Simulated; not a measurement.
A single layer of GdBi after relaxation:

```yaml
crystal:
  lattice:
    - [4.34113, 0.00000, 0.00000]
    - [0.00000, 4.34113, 0.00000]
    - [0.00000, 0.00000, 28.00000]
  periodic: [true, true, false]
  atoms:
    - { symbol: Gd, position: [0.00000, 0.00000, 0.50001] }
    - { symbol: Bi, position: [0.50000, 0.50000, 0.49999] }
```

The calculation used DFT PBE+U+D3(BJ), scalar-relativistic, plane waves, PAW. Settings: cutoff 420 eV, Γ-centred mesh 10×10×1 on the computed 2-atom cell, Gaussian smearing of 0.10 eV; U_eff Gd 6.00 eV on the f shells (Löwdin-orthogonalised atomic orbitals); collinear spin with starting moments 7.8 0.0 μB. The sheet is isolated along c (Coulomb cut-off).

For the sheet, the band gap on the sampled k points is none (metal or semimetal), the work function is 3.32 eV and the moment is 7.03 μB per cell. The bader charges (e) is Gd1 1.46, Bi2 -1.46.

The state reached may not be the lowest one. Spin-orbit coupling is left out, which matters for the bands of heavy elements. The sheet is a generated trial structure of the square type, which may not exist.

Timing: the PBE+U+D3(BJ) single point behind this (2 atoms in its input) needed 57 s (wall time) on 4 threads of Arm Neoverse V2, with a peak memory of 1.9 GiB. Launch command: `dft run input.yaml --threads 4 --pin off --max-ram 10240MiB --backend cpu --events-out ev --progress --plain --runs-dir out`. The host was shared, and the program was a development build.
